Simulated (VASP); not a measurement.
# AlAs in VASP: one cell, several levels of theory

What does VASP give for AlAs (zincblende), under -1.0 % biaxial strain in x and y, free along z, the cell held fixed? Runs: PBE, r2SCAN.

The runs shown are made with VASP 6.6.1. PAW datasets, plane waves. The values are computed, spin-unpolarised, and not measurements.

## Step 1: The cell

The cell comes from an earlier relaxation with r2SCAN in another program, then strained, with the atoms relaxed again.

It is tetragonal, I-4m2 (No. 119); conventional cell a = 3.975 Å, c = 5.731 Å, 22.64 Å³ an atom. Near Al stand 4 As at 2.45 Å; near As stand 4 Al at 2.45 Å.

Coordinates:

Space group I-4m2 (No. 119). a = 3.975 Å, b = 3.975 Å, c = 5.731 Å, α = 90.00°, β = 90.00°, γ = 90.00°
| atom | site | symmetry | x | y | z |
| --- | --- | --- | --- | --- | --- |
| Al | 2a | -4m2 | 0.0000 | 0.0000 | 0.0000 |
| As | 2d | -4m2 | 0.5000 | 0.0000 | 0.2500 |

## Step 2: Single point with PBE

INCAR

```
ENCUT = 520.000000
SIGMA = 0.020000
EDIFF = 1.00e-07
GGA = PE
PREC = Accurate
IBRION = -1
ISIF = 2
ISMEAR = -1
NBANDS = 11
NELM = 120
NSW = 0
LASPH = .TRUE.
LCHARG = .FALSE.
LWAVE = .FALSE.
LREAL = .FALSE.
```

KPOINTS

```
KPOINTS created by Atomic Simulation Environment
0
Gamma
8 8 8
0 0 0
```

KPOINTS_OPT

```
special points
7
Reciprocal
0.0000000000 0.0000000000 0.0000000000 1
-0.5000000000 -0.5000000000 0.0000000000 1
-0.3750000000 -0.3750000000 0.2500000000 1
-0.3750000000 0.0000000000 0.3750000000 1
0.0000000000 0.0000000000 0.5000000000 1
-0.5000000000 -0.2500000000 0.2500000000 1
0.0000000000 0.5000000000 0.5000000000 1
```

POSCAR

```
Al As
 1.0000000000000000
     0.0000000000000000    2.8105353913000002    2.8656608198000000
     2.8105353913000002    0.0000000000000000    2.8656608198000000
     2.8105353913000002    2.8105353913000002    0.0000000000000000
 Al  As
   1   1
Cartesian
  0.0000000000000000  0.0000000000000000  0.0000000000000000
  1.4052676956500001  1.4052676956500001  1.4328304099000000
```

Potentials: the recommended PBE PAW datasets, 8 valence electrons in the neutral cell.

Run with:

```bash
mpirun -np 1 vasp_std
```

## Step 3: r2SCAN

INCAR

```
ENCUT = 520.000000
SIGMA = 0.010000
EDIFF = 1.00e-07
ALGO = Normal
METAGGA = R2SCAN
PREC = Accurate
IBRION = -1
ISIF = 2
ISMEAR = 0
NBANDS = 11
NELM = 120
NSW = 0
LASPH = .TRUE.
LCHARG = .TRUE.
LELF = .TRUE.
LWAVE = .FALSE.
LREAL = .FALSE.
```

KPOINTS is that of step 2.

KPOINTS_OPT is that of step 2.

POSCAR is that of step 2.

What does the calculation give? Wanted: for each run, gap; pressure.

As calculated:

| level | gap (eV) | pressure (GPa) |
| --- | --- | --- |
| PBE | 1.37 | 2.90 |
| r2SCAN | 1.72 | 0.79 |

In words: The gap runs from 1.37 eV (PBE) to 1.72 eV (r2SCAN). The pressure is highest with PBE (2.9 GPa) and lowest with r2SCAN (0.8 GPa), which orders the cells that they would relax to.

Wall-clock times with 2 atoms in the input: PBE single point, 25 s; r2SCAN single point, 99 s. They ran on one MPI rank of Intel Xeon Platinum 8488C. The times give a sense of scale, and aren't a controlled comparison. The hosts were shared with other jobs, which can slow a run.
